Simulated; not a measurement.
## InGa₃N₄ (P-43m) at 2 levels of theory

One geometry, relaxed with PBE; plane waves with PAW potentials, scalar-relativistic. No spin polarisation. Gaps are the least over mesh and band path; pressure is positive in compression.

```
CELL_PARAMETERS angstrom
4.67336 0.00000 0.00000
0.00000 4.67336 0.00000
0.00000 0.00000 4.67336
ATOMIC_POSITIONS crystal
In 0.50000 0.50000 0.50000
Ga 0.50000 0.00000 0.00000
Ga 0.00000 0.00000 0.50000
Ga 0.00000 0.50000 0.00000
N 0.76415 0.23585 0.76415
N 0.76415 0.76415 0.23585
N 0.23585 0.23585 0.23585
N 0.23585 0.76415 0.76415
```

| level | cutoff (eV) | k mesh | gap (eV) | pressure (GPa) |
| --- | --- | --- | --- | --- |
| PBE | 420 | 6×6×6 | 0.84 | 0.0 |

**Question.** What comes out on the same cell with LDA?

**Answer.**
```tsv
level	cutoff (eV)	k mesh	gap (eV)	pressure (GPa)
LDA	420	6×6×6	0.84	-10.2
```

It was reached by relaxing an invented guess, and it needn't be the stable form of this composition.

Wall times with 8 atoms in the input, where recorded: PBE cell relaxation, 5.3 s; LDA single point, 35 s; PBE single point, 36 s. They ran on 4 threads of Arm Neoverse V1. This isn't a like-for-like benchmark. The hosts were shared, so the times are rough. The program was a development build.
